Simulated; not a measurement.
The cell is an ordered 8-atom cell of Sc3InN4 on the wurtzite lattice (P-6m2) (it has left that coordination); cell and atoms were relaxed with r2SCAN. The symmetry is P-6m2 (No. 187, hexagonal); conventional cell a = 3.724 Å, c = 9.141 Å, 13.72 Å³ an atom. In has 5 N at 2.15–2.37 Å; Sc has 5 N at 2.15–2.20 Å; Sc has 5 N at 2.15–2.32 Å; N has 4 Sc at 2.15–2.20 Å and 1 In at 2.37 Å; N has 5 Sc at 2.15–2.25 Å; N has 3 In at 2.15 Å and 2 Sc at 2.32 Å.

```yaml
crystal:
  lattice:
    - [3.72356, 0.00000, 0.00000]
    - [-1.86178, 3.22470, 0.00000]
    - [0.00000, 0.00000, 9.14138]
  atoms:
    - { symbol: In, position: [0.33333, 0.66667, 0.96875] }
    - { symbol: Sc, position: [0.33333, 0.66667, 0.46875] }
    - { symbol: Sc, position: [0.66667, 0.33333, 0.22242] }
    - { symbol: Sc, position: [0.66667, 0.33333, 0.71508] }
    - { symbol: N, position: [0.33333, 0.66667, 0.22832] }
    - { symbol: N, position: [0.33333, 0.66667, 0.70918] }
    - { symbol: N, position: [0.66667, 0.33333, 0.46875] }
    - { symbol: N, position: [0.66667, 0.33333, 0.96875] }
```

4 runs of the program on this cell differ in the functional (and in the settings that go with it). Levels are in eV from each run's valence top; v1 is the last filled band, c1 the first empty one.

Run A, mean stress +2.3 GPa (compression positive):
```
point     v4     v3     v2     v1    c1    c2
    Γ  -2.37  -1.29  -1.29   0.00  1.34  3.00
    M  -1.52  -1.45  -1.32  -0.75  2.42  2.74
    K  -1.89  -1.32  -1.14  -0.63  1.52  1.77
    A  -1.66  -1.55  -1.34  -1.34  2.09  3.23
```

Run B, mean stress -1.2 GPa (compression positive):
```
point     v4     v3     v2     v1    c1    c2
    Γ  -2.63  -1.37  -1.37   0.00  3.02  5.13
    M  -1.74  -1.58  -1.55  -0.82  4.47  4.65
    K  -2.17  -1.57  -1.21  -0.75  3.36  3.60
    A  -1.86  -1.55  -1.42  -1.42  3.74  4.93
```

Run C, mean stress -1.1 GPa (compression positive):
```
point     v4     v3     v2     v1    c1    c2
    Γ  -2.58  -1.35  -1.35   0.00  2.35  4.44
    M  -1.70  -1.54  -1.52  -0.80  3.75  3.94
    K  -2.13  -1.54  -1.18  -0.72  2.66  2.89
    A  -1.83  -1.53  -1.40  -1.40  3.06  4.25
```

Run D, mean stress 0.0 GPa (compression positive):
```
point     v4     v3     v2     v1    c1    c2
    Γ  -2.42  -1.28  -1.28   0.00  1.70  3.44
    M  -1.55  -1.46  -1.34  -0.76  2.83  3.13
    K  -1.95  -1.36  -1.14  -0.65  1.89  2.12
    A  -1.69  -1.52  -1.32  -1.32  2.41  3.64
```

Question: Match the runs to PBE, r2SCAN, HSE06, PBE0.

Answer: A is PBE, B is PBE0, C is HSE06, D is r2SCAN. In order of the gap: PBE 1.34, r2SCAN 1.70, HSE06 2.35, PBE0 3.02 eV. The stress vanishes for r2SCAN, which relaxed the cell.

Simulation only: spin-unpolarised, and no claim that this is the phase found in nature.

No spin-orbit coupling is included; it can move band edges with weight on the heavy atoms by tenths of an eV.

The program warns that its thresholds are loose for a hybrid's stress.

The meshes of the hybrids are coarse, so their gaps aren't converged to the digits shown.

Wall time of the runs with 8 atoms in the input: PBE band structure, 10 s; r2SCAN single point, 15 s; r2SCAN relaxation, 57 s; PBE relaxation, 59 s; PBE0 single point, 91 s; HSE06 single point, 94 s. They ran on 4 threads of Arm Neoverse V2. Launch command: `dft run input.yaml --threads 4 --pin off --max-ram 6451MiB --backend cpu --events-out ev --progress --plain --runs-dir out`. This isn't a like-for-like benchmark. The hosts were shared, and the program was a development build.
